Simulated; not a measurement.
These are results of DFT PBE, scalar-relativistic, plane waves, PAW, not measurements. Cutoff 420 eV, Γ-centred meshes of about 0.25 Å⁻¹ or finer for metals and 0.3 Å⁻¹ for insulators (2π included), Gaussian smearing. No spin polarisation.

All energies are static (0 K, no zero-point motion).

Two forms of BeCd3S4 were relaxed alike.

A. Space group Pmn2_1 (No. 31), orthorhombic, a = 7.965 Å, b = 6.909 Å, c = 6.543 Å. Be has 4 S at 2.13–2.14 Å; Cd on a site of symmetry 1 has 4 S at 2.54–2.56 Å; around Cd on a site of symmetry m lie 4 S at 2.55–2.59 Å; S on a site of symmetry m has 1 Be at 2.13 Å and 3 Cd at 2.54–2.55 Å; S on a second site of symmetry m is surrounded by 1 Be at 2.13 Å and 3 Cd at 2.56–2.57 Å; 1 more site not described.

B. Space group I-42m (No. 121), tetragonal, a = 5.667 Å, c = 11.203 Å. Around Be lie 4 S at 2.14 Å; around Cd on a site of symmetry -4 lie 4 S at 2.55 Å; Cd on a site of symmetry -42m has 4 S at 2.58 Å; around S lie 1 Be at 2.14 Å and 3 Cd at 2.55–2.58 Å.

Task: Which is lower in energy, and by how much?

Result: A is lower, by 7 meV/atom. A has Be and Cd ordered on wurtzite sites, space group Pmn2_1 (No. 31), 22.5 Å³/atom and a gap of 1.66 eV on its mesh; B has Be and Cd ordered on zinc blende sites, space group I-42m (No. 121), 22.5 Å³/atom and a gap of 1.62 eV. Both come from trial cells of a structure search.

Kohn–Sham gaps at this level usually fall short of measured ones. With atoms moved at random, A and B came back.

Timing: of two of the runs behind this (PBE cell relaxation; inputs of 8 to 16 atoms), the shorter needed 2.7 min of wall time and the longer 5.2 min, on one thread of Intel Xeon Platinum 8259CL (Skylake/Cascade Lake). Launch command: `dft run input.yaml --threads 1 --pin off --max-ram 2560MiB --backend cpu --events-out ev --progress --plain --runs-dir out`. The hosts were shared with other jobs. The program was a development build.
